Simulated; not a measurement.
# CaSi2: the cost of one run

Program: an electronic-structure code. Level of theory: DFT PBE, scalar-relativistic, plane waves, PAW. These are calculated values, not measurements.

2 further runs of the same task are left out: 1 for a known fault of the program, 1 set aside as unsound or not needed.

## 1. The system as given

It takes space group P-3m1 (No. 164, trigonal). Conventional cell: a = 3.850 Å, b = 3.850 Å, c = 5.200 Å, α = 90.00°, β = 90.00°, γ = 120.00°. Around Ca (site symmetry -3m) lie 6 Si at 3.04 Å. Si (site symmetry 3m) has 3 Si at 2.45 Å and 3 Ca at 3.04 Å as nearest neighbours.

Coordinates:

```cif
data_structure
_symmetry_space_group_name_H-M 'P 1'
_symmetry_Int_Tables_number 1
_cell_length_a 3.8500
_cell_length_b 3.8500
_cell_length_c 5.2000
_cell_angle_alpha 90.000
_cell_angle_beta 90.000
_cell_angle_gamma 120.000
_cell_volume 66.75
loop_
_atom_site_label
_atom_site_type_symbol
_atom_site_fract_x
_atom_site_fract_y
_atom_site_fract_z
_atom_site_occupancy
Ca1 Ca 0.00000 0.00000 0.00000 1
Si1 Si 0.33333 0.66667 0.40000 1
Si2 Si 0.66667 0.33333 0.60000 1
```

The structure comes from the Crystallography Open Database.

## 2. A distortion that keeps the symmetry

Against the listed cell: strain xx, yy, zz, yz, xz, xy = +3.7, +3.7, -5.3, +0.0, +0.0, +0.0 %; atoms moved by 0.03 Å root mean square, at most 0.04 Å.

Contents of input.yaml:

```yaml
crystal:
  lattice:
    - [3.9919889857, 0.0, 0.0]
    - [-1.9959944928, 3.4571638733, 0.0]
    - [0.0, 0.0, 4.923776]
  atoms:
    - { symbol: Ca, position: [0.0, 0.0, 0.0] }
    - { symbol: Si, position: [0.3333333333, 0.6666666667, 0.4070658358] }
    - { symbol: Si, position: [0.6666666667, 0.3333333333, 0.5929341642] }
basis:
  ecutwfc: 420
kpoints:
  mp_grid: { grid: [12, 12, 8] }
hamiltonian:
  xc: pbe
scf:
  occupations: { method: gaussian, width: 0.1 }
output:
  forces: true
  stress: true
  eigenvalues: true
```

The run is started by

```console
dft run input.yaml --threads 1 --pin off --max-ram 1331MiB --backend cpu --events-out ev --progress --plain --runs-dir out
```

**Question.** How long does this run take on 1 thread of an x86-64 CPU, shared host, and how much memory does it need?

About 3.2 s, with a peak of 0.48 GiB.
